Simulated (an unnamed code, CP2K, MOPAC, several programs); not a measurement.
Energy against volume for wurtzite BaS (no longer in that coordination), at fixed shape and fractional coordinates, computed by several methods (PBE and r2SCAN, where shown, with plane waves in the unnamed code); the cell shown is that of r2SCAN. With free coordinates or axes held, a curve is too stiff, and on another method's shape its minimum isn't the method's own volume. The symmetry is P6_3/mmc (No. 194, hexagonal); conventional cell a = 5.382 Å, c = 6.383 Å, 40.03 Å³ an atom. Ba is surrounded by 5 S at 3.11–3.19 Å; S is surrounded by 5 Ba at 3.11–3.19 Å. Computed, not measured; no magnetism was allowed, and whether the structure is a known phase isn't checked. Energies count from each curve's lowest point; fits are third-order Birch-Murnaghan.

```xyz
4
Lattice="5.3819 0.0000 0.0000 -2.6909 4.6608 0.0000 0.0000 0.0000 6.3833" Properties=species:S:1:pos:R:3 pbc="T T T"
Ba    0.0000    3.1072   -0.3990
Ba    2.6909    1.5536    2.7927
S     0.0000    3.1072    2.7927
S     2.6909    1.5536    5.9844
```

PBE/DZVP (CP2K), on the shape of the cell shown:
```
V (Å³/atom)  E (meV/atom)
     35.226        104.13
     37.628         29.16
     40.030          0.00
     42.431          4.32
     44.833         33.15
```
V₀ = 40.84 Å³ an atom and B₀ = 34 GPa.

PBE, on the shape of its own relaxed cell:

| V (Å³/atom) | E (meV/atom) |
| --- | --- |
| 37.628 | 16.40 |
| 38.829 | 3.88 |
| 40.030 | 0.00 |
| 41.231 | 3.48 |
| 42.431 | 13.23 |

V₀ = 40.03 Å³ an atom and B₀ = 33 GPa.

PM7 (MOPAC), on the shape of the cell shown, as a cluster of 32 atoms at the zone centre:

| V (Å³/atom) | E (meV/atom) |
| --- | --- |
| 35.226 | 0.00 |
| 37.628 | 30.33 |
| 40.030 | 77.18 |
| 42.431 | 131.40 |
| 44.833 | 203.44 |

The lowest point is an end point, so the minimum isn't bracketed.

light PBE (260 eV, its own mesh), on the shape of the cell shown:
```csv
V (Å³/atom),E (meV/atom)
36.827,35.38
38.428,9.17
40.030,0.00
41.631,4.69
43.232,20.37
44.833,44.28
```
V₀ = 40.22 Å³ an atom and B₀ = 33 GPa.

PBE/SZV (CP2K), on the shape of the cell shown:
```tsv
V (Å³/atom)	E (meV/atom)
35.226	427.00
37.628	253.35
40.030	133.50
42.431	52.57
44.833	0.00
```
This method gives a far smaller gap than DFT in a full basis, or none.
The lowest point is an end point, so the minimum isn't bracketed.

The runs are scalar-relativistic, without spin-orbit coupling.

Wall times, where recorded: PBE single point in the unnamed code (11 runs, 4 atoms), 0.54 to 2.5 s each on 2 threads. They ran on Arm Neoverse V1. The hosts were shared with other jobs. The unnamed code was a development build.
